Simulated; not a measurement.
Computed with DFT PBE, scalar-relativistic, plane waves, PAW. All cells share a 420 eV cutoff and Γ-centred k meshes spaced about 0.3 Å⁻¹ or finer (0.25 for metals, 2π included). Collinear spin in cells that started with moments and kept them past the coarse steps, no spin elsewhere.

These are static total energies at zero pressure. All come from trial cells, and lower structures may exist.

Question: Which of these relaxed structures of LaSc3F2 is the lowest in energy?
1.

```
CELL_PARAMETERS angstrom
3.85937 0.00000 0.00000
0.00000 3.85937 0.00000
0.00000 0.00000 8.66559
ATOMIC_POSITIONS crystal
La 0.50000 0.50000 0.78682
Sc 0.00000 0.00000 0.13240
Sc 0.00000 0.00000 0.52615
Sc 0.50000 0.50000 0.37767
F 0.00000 0.50000 0.02198
F 0.50000 0.00000 0.02198
```

2.

```
CELL_PARAMETERS angstrom
3.37202 0.00000 0.00000
-1.68601 2.92025 0.00000
0.00000 0.00000 11.74657
ATOMIC_POSITIONS crystal
La 0.00000 0.00000 0.00000
Sc 0.66667 0.33333 0.28581
Sc 0.33333 0.66667 0.71419
Sc 0.00000 0.00000 0.50000
F 0.33333 0.66667 0.15804
F 0.66667 0.33333 0.84196
```

3.

```
CELL_PARAMETERS angstrom
3.55978 2.05524 3.02155
-3.55978 2.05524 3.02155
0.00000 -4.11048 3.02155
ATOMIC_POSITIONS crystal
La 0.50000 0.50000 0.50000
Sc 0.00000 0.00000 0.50000
Sc 0.50000 0.00000 0.00000
Sc 0.00000 0.50000 0.00000
F 0.22695 0.22695 0.22695
F 0.77305 0.77305 0.77305
```

4.

```
CELL_PARAMETERS angstrom
3.42550 0.00000 0.00000
-1.71275 2.96657 0.00000
0.00000 0.00000 13.67924
ATOMIC_POSITIONS crystal
La 0.33333 0.66667 0.13131
Sc 0.33333 0.66667 0.73625
Sc 0.66667 0.33333 0.35226
Sc 0.00000 0.00000 0.54458
F 0.66667 0.33333 0.81089
F 0.00000 0.00000 0.02070
```

Answer: 1. It has space group P4mm (No. 99); the next, 3, with space group R-3m (No. 166), lies 11 meV/atom higher. Largest moments: 1 0.1 μB, 3 no spin, 4 0.3 μB, 2 no spin. Counting F atoms around La and Sc (those within 1.25 times the shortest such distance or 1.15 times the sum of covalent radii; the shortest distance is added where it is long for a bond; a slash parts the counts of unlike sites), the lowest has La 4, Sc 4/4 from 3.6 Å/8 from 4.7 Å and the next has La 2, Sc 2.

For metals, differences of a few meV/atom aren't resolved. No dispersion correction is applied, so the spacing and binding between layers, chains or molecules are poorly described (P3m1), and this can change margins and order among such cells. A magnetic state wasn't ruled out in cells without spin, among them P-3m1. The magnetic state reached may not be the lowest. With atoms moved at random, R-3m came back. The P4mm cell has imaginary phonons, to 126i cm⁻¹ on its k mesh, which in a cell without a gap can be an artefact. Without a clear test, and held by symmetry: P3m1 and P-3m1.

Some structure types and database cells were kept out of the candidates from the start, so a known form may be missing.

Timing: 8 of the runs behind this (PBE cell relaxation; inputs of 6 atoms) took 20 s to 24 min of wall time each (median 69 s), on one thread of Intel Xeon at 2.7 GHz. Launch command: `dft run input.yaml --threads 1 --pin off --max-ram 2560MiB --backend cpu --events-out ev --progress --plain --runs-dir out`. The hosts were shared, so the times are rough. The program was a development build.
